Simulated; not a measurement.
Method: DFT PBE, scalar-relativistic, plane waves, PAW. All cells share a 420 eV cutoff and Γ-centred k meshes spaced at most about 0.3 Å⁻¹ (about 0.25 or finer for metals, 2π included). Spin is collinear in cells that carry moments; the others ran without spin or lost their moments.

All energies are static (0 K, no zero-point motion).

Two relaxed structures of Mg4TiN:

A. (parallel moments up to 2.2 μB)

```yaml
crystal:
  lattice:
    - [0.00000, 4.35263, 4.35263]
    - [4.35263, 0.00000, 4.35263]
    - [4.35263, 4.35263, 0.00000]
  atoms:
    - { symbol: Mg, position: [0.86260, 0.37913, 0.37913] }
    - { symbol: Mg, position: [0.37913, 0.86260, 0.37913] }
    - { symbol: Mg, position: [0.37913, 0.37913, 0.86260] }
    - { symbol: Mg, position: [0.37913, 0.37913, 0.37913] }
    - { symbol: Ti, position: [0.75000, 0.75000, 0.75000] }
    - { symbol: N, position: [0.25000, 0.25000, 0.25000] }
```

B. (no moments)

```yaml
crystal:
  lattice:
    - [4.82601, 0.00000, 0.00000]
    - [-2.41301, 4.17945, 0.00000]
    - [0.00000, 0.00000, 5.33149]
  atoms:
    - { symbol: Mg, position: [0.33333, 0.66667, 0.75172] }
    - { symbol: Mg, position: [0.33333, 0.66667, 0.24828] }
    - { symbol: Mg, position: [0.66667, 0.33333, 0.75172] }
    - { symbol: Mg, position: [0.66667, 0.33333, 0.24828] }
    - { symbol: Ti, position: [0.00000, 0.00000, 0.00000] }
    - { symbol: N, position: [0.00000, 0.00000, 0.50000] }
```

Task: Which form is favoured at zero pressure, and by what margin per atom?

Result: A is lower, by 274 meV/atom. A has space group F-43m (No. 216), 27.5 Å³/atom and no gap on its mesh; B has space group P6/mmm (No. 191), 17.9 Å³/atom and no gap. Counting Mg or Ti atoms around N (for each partner element, those within 1.25 times its shortest distance or 1.15 times the sum of covalent radii, where it is the nearest in units of that sum or under 1.3), A has N 4 and B has N 2. Their magnetic states differ too, which can make part of the margin. The lower one is the more open, so pressure narrows the difference. Even the lower one lies +0.45 eV/atom against the reference forms of the elements (uncorrected), so neither is stable at this level. In A, Mg is surrounded by 1 N at 1.95 Å, 3 Mg at 2.98 Å, 3 Mg at 3.18 Å and 3 Ti at 3.60 Å; around Ti lie 12 Mg at 3.60 Å; N has 4 Mg at 1.95 Å. In B, around Mg lie 5 Mg at 2.65–2.79 Å, 3 Ti at 3.08 Å and 3 N at 3.09 Å; around Ti lie 2 N at 2.67 Å and 12 Mg at 3.08 Å; N has 2 Ti at 2.67 Å and 12 Mg at 3.09 Å. Both come from invented guesses. The lowest form computed isn't among them: it has space group P4/mmm (No. 123), 18.1 Å³/atom and lies 273 meV/atom below the best shown.

Another magnetic order may lie lower. Cells relaxed within their symmetry can be saddle points. Some types were kept out of the candidates beforehand, so the set may lack a known form.
